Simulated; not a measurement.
These are results of DFT PBE, scalar-relativistic, plane waves, PAW, not measurements. Settings: cutoff 420 eV, Γ-centred meshes spaced at most about 0.3 Å⁻¹, and about 0.25 Å⁻¹ or finer for metals (2π included), Gaussian smearing. Collinear spin in cells that started with moments and kept them past the coarse steps, no spin elsewhere.

These are static total energies at zero pressure.

Two forms of CuNi were relaxed alike.

A. (site moments under 0.1 μB) Space group P4/mmm (No. 123), tetragonal, a = 2.506 Å, c = 3.609 Å. Cu has 4 Cu at 2.51 Å and 8 Ni at 2.53 Å; Ni has 4 Ni at 2.51 Å and 8 Cu at 2.53 Å.

B. (no spin) Space group P4/mmm (No. 123), tetragonal, a = 2.816 Å, c = 2.874 Å. Around Cu lie 8 Ni at 2.46 Å and 6 Cu at 2.82–2.87 Å; around Ni lie 8 Cu at 2.46 Å and 6 Ni at 2.82–2.87 Å.

Task: Which would you expect to be lower, and how large is the difference?

Result: A is lower, by 38 meV/atom. A has the CuAu (L1_0) type, space group P4/mmm (No. 123), 11.3 Å³/atom and no gap on its mesh; B has the tetragonally distorted caesium chloride type, space group P4/mmm (No. 123), 11.4 Å³/atom and no gap. Counting all near atoms (those within 1.25 times the shortest distance at each site; a plus sign parts nearer from farther groups), A has Cu 12, Ni 12 and B has Cu 8+6, Ni 8+6. Even the lower one lies +0.05 eV/atom against the reference forms of the elements (uncorrected), so neither is stable at this level. Both come from invented guesses.

Trial moments died out on the coarse mesh in P4/mmm; another magnetic start might hold. Cells relaxed within their symmetry can be saddle points.

Wall time of the runs with 2 atoms in the input, where recorded: PBE single point, 9 s; PBE cell relaxation (2 runs), 83 s to 8.7 min each. They ran on one thread of Intel Xeon at 2.7 GHz. Launch command: `dft run input.yaml --threads 1 --pin off --max-ram 2560MiB --backend cpu --events-out ev --progress --plain --runs-dir out`. Each time covers all that its run computed. The hosts were shared, and the program was a development build.
